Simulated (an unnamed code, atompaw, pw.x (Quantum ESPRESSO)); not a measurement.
# Equation-of-state test of one PAW (atompaw) potential (silicon (Si))

* Element: Si
* Generator: atompaw 4.2.0.5
* Type: PAW
* Functional: PBEsol
* Relativity: scalar-relativistic
* Frozen core: [Ne]
* Valence charge: 4
* Reference configuration: 3s1.5 3p2.5
* Partial waves: 3s (bound): rc 2.50 bohr; 3s channel at 1.97 Ry: rc 2.50 bohr; 3p (bound): rc 2.50 bohr; 3p channel at 3.8 Ry: rc 2.50 bohr; 3d channel at 0.4 Ry: rc 2.25 bohr
* Local potential: bessel scheme, radius 2.05 bohr
* Core correction: smooth core density matched at 1.95 bohr
* Augmentation charge: sinc compensation charge, radius 2.40 bohr; PAW radius 2.50 bohr; waves and projectors: custom polynom vanderbiltortho

Crystal test: fcc Si in pw.x 7.5, no spin, 15³ k-points, Fermi–Dirac smearing 0.01 Ry, cutoffs 40/400 Ry. The reference is all-electron LAPW (unnamed code) with the same functional, mesh and smearing; V0 and B0 come from Birch–Murnaghan fits to the pressures at five volumes. Errors are pseudo minus all-electron; Δ is the rms difference of the E(V) curves that follow from these fits, minima aligned, over ±6 % about the mean V0. Mesh and smearing are coarse, so the numbers serve the comparison and aren't converged zero-temperature values; the lattice is a test structure that the element need not adopt.

All-electron: a0 = 3.832 Å (V0 = 14.07 Å³/atom), B0 = 91.1 GPa.

Question: How far does the potential miss the all-electron equation of state?

Answer: mean pressure error (GPa): +1.91; a0 (Å): 3.857; a0 error (%): +0.66; B0 error (%): -1.2; Δ (meV/atom): 5.6. This is a poor potential for the solid.

| V (Å³/atom) | P all-electron (GPa) | P pseudo (GPa) |
| --- | --- | --- |
| 13.301 | 5.73 | 8.00 |
| 13.651 | 2.91 | 4.98 |
| 14.001 | 0.43 | 2.32 |
| 14.351 | -1.75 | -0.01 |
| 14.701 | -3.67 | -2.08 |

Question: At the middle volume, how do free energy and pressure move when the wave cutoff is lowered (ecutrho held at 400 Ry)?

Answer:

```tsv
cutoff (Ry)	shift of F (meV/atom)	shift of P (GPa)
18	+0.5	-0.01
24	+0.2	-0.00
32	+0.0	-0.00
```

Input at the middle volume:

```
&control
  calculation='scf', prefix='x', pseudo_dir='./', outdir='./tmp', tstress=.true., disk_io='low'
/
&system
  ibrav=0, nat=1, ntyp=1, ecutwfc=40, ecutrho=400, nbnd=9,
  occupations='smearing', smearing='fd', degauss=0.01
/
&electrons
  conv_thr=1e-09, mixing_beta=0.4, electron_maxstep=70
/
ATOMIC_SPECIES
Si 1.0 Si.UPF
CELL_PARAMETERS angstrom
  0.00000000 1.91297673 1.91297673
  1.91297673 0.00000000 1.91297673
  1.91297673 1.91297673 0.00000000
ATOMIC_POSITIONS crystal
Si 0.0000 0.0000 0.0000
K_POINTS automatic
15 15 15 0 0 0
```

```bash
pw.x < Si.scf.in > Si.scf.out
```

Lines of the output:

```
Message from routine setup:
     using ibrav=0 with symmetry is DISCOURAGED, use correct ibrav instead
     lattice parameter (alat)  =       5.1124  a.u.
     unit-cell volume          =      94.4834 (a.u.)^3
     number of electrons       =         4.00
     number of Kohn-Sham states=            9
     kinetic-energy cutoff     =      40.0000  Ry
     charge density cutoff     =     400.0000  Ry
     scf convergence threshold =      1.0E-09
     Exchange-correlation= SLA PW PSX PSC
     number of k points=   120  Fermi-Dirac smearing, width (Ry)=  0.0100
     iteration #  1     ecut=    40.00 Ry     beta= 0.40
     total energy              =     -45.61030485 Ry
     estimated scf accuracy    <       0.00170895 Ry
     iteration #  2     ecut=    40.00 Ry     beta= 0.40
     total energy              =     -45.61021787 Ry
     estimated scf accuracy    <       0.00048935 Ry
     iteration #  3     ecut=    40.00 Ry     beta= 0.40
     total energy              =     -45.61027208 Ry
     estimated scf accuracy    <       0.00000530 Ry
     iteration #  4     ecut=    40.00 Ry     beta= 0.40
     total energy              =     -45.61027286 Ry
     estimated scf accuracy    <       0.00000012 Ry
     iteration #  5     ecut=    40.00 Ry     beta= 0.40
     total energy              =     -45.61027291 Ry
     estimated scf accuracy    <       0.00000003 Ry
     iteration #  6     ecut=    40.00 Ry     beta= 0.40
     the Fermi energy is    11.0509 ev
!    total energy              =     -45.61027291 Ry
     estimated scf accuracy    <          1.1E-10 Ry
     smearing contrib. (-TS)   =      -0.00196644 Ry
     The total energy is F=E-TS. E is the sum of the following terms:
     one-electron contribution =       5.24075585 Ry
     hartree contribution      =       0.02891143 Ry
     xc contribution           =      -2.55622577 Ry
     ewald contribution        =     -10.14630021 Ry
     one-center paw contrib.   =     -38.17544777 Ry
     convergence has been achieved in   6 iterations
          total   stress  (Ry/bohr**3)                   (kbar)     P=       23.24
```

The run at the middle volume (120 k-points, 6 iterations) took about 4.3 s on one core of a shared host (AMD EPYC 9R45 96-Core Processor, 96 threads, 376 GiB, load 62).
